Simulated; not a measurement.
# Settings compared: Ba2NiWO6

Launch command:

```bash
dft run input.yaml --threads 1 --pin off --max-ram 2560MiB --backend cpu --events-out ev --progress --plain --runs-dir out
```

Input:

```yaml
crystal:
  lattice:
    - [0.0, 4.030617, 4.030617]
    - [4.030617, 0.0, 4.030617]
    - [4.030617, 4.030617, 0.0]
  atoms:
    - { symbol: Ba, position: [0.25, 0.25, 0.25] }
    - { symbol: Ba, position: [0.75, 0.75, 0.75] }
    - { symbol: Ni, position: [0.0, 0.0, 0.0] }
    - { symbol: W, position: [0.5, 0.5, 0.5] }
    - { symbol: O, position: [0.7395, 0.2605, 0.2605] }
    - { symbol: O, position: [0.2605, 0.7395, 0.2605] }
    - { symbol: O, position: [0.2605, 0.7395, 0.7395] }
    - { symbol: O, position: [0.7395, 0.2605, 0.7395] }
    - { symbol: O, position: [0.2605, 0.2605, 0.7395] }
    - { symbol: O, position: [0.7395, 0.7395, 0.2605] }
  symmetry: { tolerance: 0.0003 }
kpoints:
  mp_grid: { grid: [4, 4, 4], shift: [0, 0, 0] }
magnetization:
  spin_polarized: false
scf:
  occupations: { method: fermi_dirac }
hamiltonian:
  pseudopotentials: { kind: paw }
  xc: pbe
basis:
  ecutwfc: 420
output:
  forces: true
  stress: true
  eigenvalues: true
```

Origin of the cell: a known structure type with other elements, at an estimated volume, so it need not be a known compound.

The smearing width isn't typed, so it takes its default of 0.1 eV.

Output of this run (shortened):

```
SCF iter   1: F=—  HF=-31535.639684 eV  Δρ=1.57e-3  dr2=3.38e-3  defer=12
SCF iter   2: F=—  HF=-31535.640886 eV  Δρ=7.72e-4  dr2=8.66e-4  defer=11
SCF iter   3: F=—  HF=-31535.641082 eV  Δρ=4.54e-4  dr2=2.08e-4  defer=11
SCF iter   4: F=—  HF=-31535.641054 eV  Δρ=1.22e-4  dr2=1.72e-5  defer=11
SCF iter   5: F=—  HF=-31535.640997 eV  Δρ=3.23e-5  dr2=2.28e-6  defer=11
SCF iter   6: F=—  HF=-31535.640997 eV  Δρ=1.89e-5  dr2=7.17e-7  defer=11
SCF iter   7: F=—  HF=-31535.640997 eV  Δρ=9.26e-6  dr2=1.49e-7  defer=11
SCF iter   8: F=-31535.640997 eV  HF=-31535.640997 eV  Δρ=1.09e-6  dr2=3.34e-9
SCF 1 converged in 8 iterations: F = -31535.640997 eV  dr2 = 3.34e-9
SCF converged after 8 iterations
Free energy (F): -31535.640997 eV
Harris-Foulkes:  -31535.640997 eV  (|F-HF|=2.25e-9)
Internal energy: -31535.458677 eV  (E = F + TS)
E sigma→0 (E₀):  -31535.549837 eV
Entropy (-TS):   -0.182320 eV (-18.232 meV/atom)
Fermi energy:    12.272518 eV
--- Per-component energies (eV) ---
  E_band       = -518.404387
  E_kinetic    = 2120.072331
  E_local      = -8285.004409  (includes V_loc(G=0)·N_el)
  E_nonlocal   = 1043.214598
  E_hartree    = 3365.199470
  E_xc         = -1132.804781
  E_vxc        = -1187.161738  (∫ρ·V_xc dr)
  E_paw        = -21594.255603  (= ΣΔE_a)
  E_vpaw       = -939.941425  (= ΣTr[D̂ρ^β])
  E_aug_tail   = 0.015134  (compensation charges beyond the density's cutoff)
  E_ewald      = -7051.895418
  E_smearing   = -0.182320  (= −TS)
  Σ components = -31535.640997   (vs F -31535.640997, Δ=0.00e0)
--- Forces (eV/Å), atoms counted from 1 ---
  atom   1  Ba    -0.000000     0.000000    -0.000000
  atom   2  Ba    -0.000000     0.000000     0.000000
  atom   3  Ni     0.000000    -0.000000     0.000000
[… 2 lines left out …]
  atom   6  O     -0.000000    -0.291864    -0.000000
  atom   7  O      0.291864    -0.000000     0.000000
  atom   8  O      0.000000     0.291864     0.000000
  atom   9  O     -0.000000     0.000000    -0.291864
  atom  10  O     -0.000000     0.000000     0.291864
  max |Σ_I F_I| component: 2.78e-16 eV/Å
--- Stress (GPa, compression-positive) ---
        3.643454      -0.000000       0.000000
        0.000000       3.643454      -0.000000
        0.000000       0.000000       3.643454
  P = ⅓ Tr σ = 3.6435 GPa (36.435 kbar)
```

The same input was run again with these changes:

1. `basis.ecutwfc` 420 → "25.7 Ry"
2. `basis.ecutrho_ratio` default → 6; `scf.occupations.method` fermi_dirac → tetrahedron
3. `kpoints.mp_grid.grid` [4, 4, 4] → [2, 2, 2]; `scf.occupations.method` fermi_dirac → cold; `scf.occupations.width` default → 0.005; `hamiltonian.dispersion` default → d4
4. `total_charge` default → -1; `magnetization` { spin_polarized: false } → { spin_polarized: true } (starts: small); typed moments: Ba1 0.2, Ba2 0.2, Ni3 0.2, W4 0.2, O5 0.2, O6 0.2, O7 0.2, O8 0.2, O9 0.2, O10 0.2

| run | end | SCF iterations | P (GPa) | max force component (eV/Å) | gap on mesh (eV) | moment (μB) | ΔE(σ→0) (meV/atom) |
| --- | --- | --- | --- | --- | --- | --- | --- |
| base | converged | 8 | 3.64 | 0.292 | none | – | 0 |
| 1 | converged | 7 | 3.64 | 0.278 | none | – | 55.22 |
| 2 | converged | 8 | 3.53 | 0.310 | none | – | -0.68 |
| 3 | converged | 7 | 0.66 | 0.340 | – | – | – |
| 4 | converged | 14 | – | 0.242 | none | 1.39 | – |

Energies are compared only where functional, datasets, charge and starting cell are the same.

Not properties of the system: run 1 (too coarse or loose: `basis.ecutwfc` = "25.7 Ry"), run 3 (too coarse or loose: `kpoints.mp_grid.grid` = [2, 2, 2]).

Caveats of the base run: no spin polarisation, so a magnetic state may lie lower; no spin-orbit coupling, though heavy elements are present; the k mesh is coarse if the cell is a metal.

Run 1: the cutoff lies below the datasets' advice.
Run 2: forces and stress under tetrahedra may miss the slope of the energy.
Run 4: charged cell with a uniform background, whose pressure depends on convention; one start, so the magnetic state may not be the lowest.

The base run took 3.1 s of wall time on 1 CPU thread(s) of a shared host, from the program's own first density.
